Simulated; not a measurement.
Settings compared: TaRh3

The input file (plane waves):

```yaml
crystal:
  lattice:
    - [3.865837, 0.05941, -0.004957]
    - [0.05941, 3.891701, -0.134226]
    - [-0.004957, -0.134226, 3.856245]
  atoms:
    - { symbol: Ta, position: [0.008604, 0.516249, 0.521585] }
    - { symbol: Rh, position: [0.501396, 0.985549, 0.4855] }
    - { symbol: Rh, position: [0.507462, 0.506524, 0.970656] }
    - { symbol: Rh, position: [0.966036, 0.984341, 0.999631] }
kpoints:
  mp_grid: { grid: [5, 5, 5], shift: [0.0, 0.0, 0.0] }
magnetization:
  spin_polarized: true
scf:
  occupations: { method: fermi_dirac }
hamiltonian:
  pseudopotentials: { kind: paw }
  xc: pbe
  hubbard:
    sites: [{ species: Rh, l: d, u_eff: 2.12 }]
    projectors: all-electron-ortho-atomic
basis:
  ecutwfc: 420
output:
  forces: true
  stress: true
  eigenvalues: true
  write_density: true
  write_potential: true
  elf: true
  volumetric_format: npy
```

The command:

```bash
dft run input.yaml --threads 1 --pin off --max-ram 2560MiB --backend cpu --events-out ev --progress --plain --runs-dir out
```

Origin of the cell: a cell with a point defect, so it need not be a known compound.

The smearing width isn't typed, so it takes its default of 0.1 eV.

Output of this run (shortened):

```
Ta: projections on atomic orbitals take those of the free atom [Kr 4d10 4f14] 5s2 5p6 5d3 6s2, of charge +0.00 (hamiltonian.pseudopotentials.projection_atoms); the dataset's partial waves lea […]
Rh: projections on atomic orbitals take those of the free atom [Ar 3d10] 4s2 4p6 4d8 5s1, of charge +0.00 (hamiltonian.pseudopotentials.projection_atoms); the dataset's partial waves leave at […]
band count auto-derived: 42 (N_el = 64.0; filled up to band 32; 39 by the electrons, moments and atoms)
Pseudopotentials: kind: paw
Pseudopotential: Ta, paw, valence charge 13, recommended cutoff 420 eV (normal), Ta.paw
Pseudopotential: Rh, paw, valence charge 17, recommended cutoff 420 eV (normal), Rh.paw
Functional definition: PBE
  exchange = pbe_x(kappa = kappa, mu = beta*pi^2/3)
  correlation = pbe_c(beta = beta)
Crystal: 4 atoms, lattice volume = 57.933 Å³
Basis set: ecut = 420 eV, 1139 PW (Γ), exchange–correlation on 54×54×54 points (8 copies of the dense FFT grid, shifted against one another)
Bands: 42, of which v1, the nominal top of the filled ones, is band 32 counted from 1 (31 counted from 0)
[… 7 lines left out …]
Initial density: superposition of atomic densities (chi_scale 0.1, normalization cell, long waves kept (reshape's long-wave potential 0.00 eV rms))
Functional: x = pbe(κ = 0.804, μ = 0.219515), c = pbe(β = 0.066725)
SCF iter   1: F=—  HF=-29142.665713 eV  Δρ=9.49e-2  dr2=3.27e1  dr2_m=0.00e0  M=0.000 μB ∫|m|=0.000 μB  defer=1
SCF iter   2: F=—  HF=-29138.679184 eV  Δρ=3.36e-2  dr2=2.77e0  dr2_m=0.00e0  M=0.000 μB ∫|m|=0.000 μB  defer=38
SCF iter   3: F=—  HF=-29134.432044 eV  Δρ=7.00e-2  dr2=9.72e-1  dr2_m=2.02e0  M=4.378 μB ∫|m|=4.378 μB  defer=54
SCF iter   4: F=—  HF=-29137.646563 eV  Δρ=4.79e-2  dr2=2.62e-1  dr2_m=1.01e0  M=1.000 μB ∫|m|=1.013 μB  defer=105
SCF iter   5: F=—  HF=-29137.981023 eV  Δρ=3.38e-2  dr2=1.45e-1  dr2_m=5.16e-1  M=0.793 μB ∫|m|=0.817 μB  defer=138
[… 5 lines left out …]
SCF iter  11: F=—  HF=-29138.320373 eV  Δρ=7.13e-5  dr2=9.08e-6  dr2_m=0.00e0  M=0.000 μB ∫|m|=0.000 μB  defer=16
SCF iter  12: F=—  HF=-29138.320374 eV  Δρ=5.13e-5  dr2=8.55e-6  dr2_m=0.00e0  M=0.000 μB ∫|m|=0.000 μB  defer=16
SCF iter  13: F=—  HF=-29138.320373 eV  Δρ=2.39e-5  dr2=1.77e-6  dr2_m=0.00e0  M=0.000 μB ∫|m|=0.000 μB  defer=16
SCF iter  14: F=—  HF=-29138.320373 eV  Δρ=7.85e-6  dr2=2.01e-7  dr2_m=0.00e0  M=0.000 μB ∫|m|=0.000 μB  defer=16
SCF iter  15: F=-29138.320373 eV  HF=-29138.320373 eV  Δρ=3.60e-6  dr2=3.00e-8  dr2_m=0.00e0  M=0.000 μB ∫|m|=0.000 μB
SCF 1 converged in 15 iterations: F = -29138.320373 eV  dr2 = 3.00e-8
SCF converged after 15 iterations
Magnetization: 0.0000 μB (32.0000 up, 32.0000 down)
Absolute magnetization: 0.0000 μB (∫|ρ↑−ρ↓|)
Spin contamination: 0.0000 ħ² per cell (⟨S²⟩ above its minimum at these occupations)
Per-site moments (μB) at R_I (Å): [(0.0, 1.032957), (0.0, 1.072587), (0.0, 1.068355), (0.0, 1.032957)]
Free energy (F): -29138.320373 eV
Harris-Foulkes:  -29138.320373 eV  (|F-HF|=1.99e-8)
Internal energy: -29138.237292 eV  (E = F + TS)
E sigma→0 (E₀):  -29138.278833 eV
Entropy (-TS):   -0.083081 eV (-20.770 meV/atom)
Fermi energy:    21.670599 eV
--- Per-component energies (eV) ---
  E_band       = -355.246774
  E_kinetic    = 2094.338636
  E_local      = -5498.978661  (includes V_loc(G=0)·N_el)
  E_nonlocal   = 1080.557520
  E_hartree    = 1979.657115
  E_xc         = -887.245917
  E_vxc        = -1043.940948  (∫ρ·V_xc dr)
  E_hubbard    = 4.429636  (on-site DFT+U / exact-exchange correction)
  E_vhub       = -17.496602  (the Hubbard potential's part of the band-sum identity)
  E_paw        = -19159.076935  (= ΣΔE_a)
  E_vpaw       = -929.041772  (= ΣTr[D̂ρ^β])
  E_aug_tail   = 0.002767  (compensation charges beyond the density's cutoff)
  E_ewald      = -8751.921454
  E_smearing   = -0.083081  (= −TS)
[… 3 lines left out …]
  atom   1  Ta    -0.079256    -1.008648    -1.417847
  atom   2  Rh    -0.911338     0.621045     0.420651
  atom   3  Rh    -0.869407    -0.706316     0.822306
  atom   4  Rh     1.860006     1.093872     0.174856
  max |Σ_I F_I| component: 4.68e-5 eV/Å
--- Stress (GPa, compression-positive) ---
       10.322434      -3.194493      -0.205192
       -3.194493       9.503934      12.628210
       -0.205192      12.628210      12.243452
  P = ⅓ Tr σ = 10.6899 GPa (106.899 kbar)
Occupation matrices written to <dir>
```

The same input was run again with these changes:

1. `basis.ecutrho_ratio` default → 12; `scf.initial_density.chi_scale` default → 0.1; `scf.mixing.preconditioner` default → kerker
2. `scf.occupations.width` default → 0.1; `basis.ecutwfc` 420 → "600 eV"
3. `magnetization` { spin_polarized: true } → { spin_polarized: true } (starts: small); `scf.algorithm` default → density_mixing; `scf.occupations.method` fermi_dirac → tetrahedron_uncorrected; typed moments: Ta1 0.2, Rh2 0.2, Rh3 0.2, Rh4 0.2
4. `scf.occupations.method` fermi_dirac → tetrahedron

```
 run        end  SCF iterations  P (GPa)  max force component (eV/Å)  moment (μB)  ΔE(σ→0) (meV/atom)
base  converged              15    10.69                       1.860         0.00                   0
   1  converged              15    10.69                       1.860         0.00                0.02
   2  converged              15    10.66                       1.858         0.00               -2.31
   3  converged              18    11.20                       1.845         0.00               38.24
   4  converged              16    10.56                       1.899         0.00                0.48
```

Energies are compared only where functional, datasets, charge and starting cell are the same.

Caveats of the base run: no moments, though an odd count or open d shells may carry them; no spin-orbit coupling, though heavy elements are present; spin is on but no moment was typed; the k mesh is coarse if the cell is a metal.

Run 3: a starting moment was lost.
Run 4: forces and stress under tetrahedra may miss the slope of the energy.

Time of the base run: 39 s of wall time on 1 CPU thread(s) of a shared host, from the program's own first density.
